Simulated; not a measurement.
Theory: DFT PBE, scalar-relativistic, plane waves, PAW. Settings: cutoff 420 eV, Γ-centred meshes spaced at most about 0.3 Å⁻¹, and about 0.25 Å⁻¹ or finer for metals (2π included), Gaussian smearing. No spin polarisation.

Each guess is relaxed in cell and atoms at zero pressure, on a coarse mesh first where it starts far from rest and then on a converged one. The steps can't lower the symmetry of the start, but it can rise. Energies are static (0 K, no zero-point motion).

Two unrelaxed guesses for SrB3:

Guess 1.

```cif
data_structure
_symmetry_space_group_name_H-M 'Pm-3m'
_symmetry_Int_Tables_number 221
_cell_length_a 3.7471
_cell_length_b 3.7471
_cell_length_c 3.7471
_cell_angle_alpha 90.000
_cell_angle_beta 90.000
_cell_angle_gamma 90.000
_cell_volume 52.61
loop_
_atom_site_label
_atom_site_type_symbol
_atom_site_symmetry_multiplicity
_atom_site_Wyckoff_symbol
_atom_site_fract_x
_atom_site_fract_y
_atom_site_fract_z
_atom_site_occupancy
Sr1 Sr 1 a 0.00000 0.00000 0.00000 1
B1 B 3 c 0.00000 0.50000 0.50000 1
```

Guess 2.

```cif
data_structure
_symmetry_space_group_name_H-M 'Pm-3m'
_symmetry_Int_Tables_number 221
_cell_length_a 3.5124
_cell_length_b 3.5124
_cell_length_c 3.5124
_cell_angle_alpha 90.000
_cell_angle_beta 90.000
_cell_angle_gamma 90.000
_cell_volume 43.33
loop_
_atom_site_label
_atom_site_type_symbol
_atom_site_symmetry_multiplicity
_atom_site_Wyckoff_symbol
_atom_site_fract_x
_atom_site_fract_y
_atom_site_fract_z
_atom_site_occupancy
Sr1 Sr 1 a 0.00000 0.00000 0.00000 1
B1 B 3 c 0.00000 0.50000 0.50000 1
```

Question: Do they relax into the same structure? If not, which is lower?

Answer: Yes. Both fall into one structure. Guess 1: Pm-3m at 13.2 Å³/atom → Pm-3m (Cu3Au (L1_2) type) at 14.2 Å³/atom; Guess 2: Pm-3m at 10.8 Å³/atom → Pm-3m (Cu3Au (L1_2) type) at 14.2 Å³/atom. Conventional cell: a = 3.845 Å. Sr has 12 B at 2.72 Å; B is surrounded by 4 Sr at 2.72 Å and 8 B at 2.72 Å.

```cif
data_structure
_symmetry_space_group_name_H-M 'P 1'
_symmetry_Int_Tables_number 1
_cell_length_a 3.8455
_cell_length_b 3.8455
_cell_length_c 3.8455
_cell_angle_alpha 90.000
_cell_angle_beta 90.000
_cell_angle_gamma 90.000
_cell_volume 56.87
loop_
_atom_site_label
_atom_site_type_symbol
_atom_site_fract_x
_atom_site_fract_y
_atom_site_fract_z
_atom_site_occupancy
Sr1 Sr 0.00000 0.00000 0.00000 1
B1 B 0.00000 0.50000 0.50000 1
B2 B 0.50000 0.00000 0.50000 1
B3 B 0.50000 0.50000 0.00000 1
```

Ends held by symmetry can be saddle points. This end isn't the lowest form computed: that has space group P2/m (No. 10) and lies 1.84 eV/atom below it. Even the lowest of the cells shown lies +1.96 eV/atom against the elements. Some structure types and database cells were kept out of the candidates from the start, so a known form may be missing.
